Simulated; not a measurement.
Level of theory: DFT PBE, scalar-relativistic, plane waves, PAW. Cutoff 420 eV, Γ-centred meshes of about 0.25 Å⁻¹ or finer for metals and 0.3 Å⁻¹ for insulators (2π included), Gaussian smearing. No spin polarisation.

A search over trial structures of Be3Te2Se gave this relaxed cell.

```cif
data_structure
_symmetry_space_group_name_H-M 'Imm2'
_symmetry_Int_Tables_number 44
_cell_length_a 3.8970
_cell_length_b 11.6787
_cell_length_c 5.4963
_cell_angle_alpha 90.000
_cell_angle_beta 90.000
_cell_angle_gamma 90.000
_cell_volume 250.15
loop_
_atom_site_label
_atom_site_type_symbol
_atom_site_symmetry_multiplicity
_atom_site_Wyckoff_symbol
_atom_site_fract_x
_atom_site_fract_y
_atom_site_fract_z
_atom_site_occupancy
Be1 Be 4 d 0.50000 0.34328 0.26300 1
Be2 Be 2 b 0.50000 0.00000 0.22495 1
Te1 Te 4 d 0.50000 0.16497 0.49954 1
Se1 Se 2 a 0.00000 0.00000 0.99997 1
```

Question: Is this structure dynamically stable?

Answer: As far as tested, yes. The phonons on a 2×2×2 q mesh of the computed 6-atom cell show no imaginary mode. After random moves of the atoms it relaxes back. The optical modes at Γ run from 93 to 504 cm⁻¹ without the long-range field that lifts LO modes in polar insulators, and the highest mode on the mesh lies at 550 cm⁻¹. Around Be on a site of symmetry m lie 1 Se at 2.25 Å and 3 Te at 2.43–2.45 Å; Be on a site of symmetry mm2 is surrounded by 2 Se at 2.31 Å and 2 Te at 2.45 Å; Te is surrounded by 4 Be at 2.43–2.45 Å; Se has 4 Be at 2.25–2.31 Å.

These runs have no spin–orbit coupling, which can matter for Te.

Wall-clock times, where recorded: PBE cell relaxation (6 atoms), 71 s on one thread; PBE phonon run, 26 min on 3 threads. They ran on Intel Xeon 6975P-C (Granite Rapids). Launch command of the longer: `dft run input.yaml --threads 3 --pin off --max-ram 7680MiB --backend cpu --events-out ev --progress --plain --runs-dir out`. The times give a sense of scale, and aren't a controlled comparison. The hosts were shared, so the times are rough. The program was a development build.
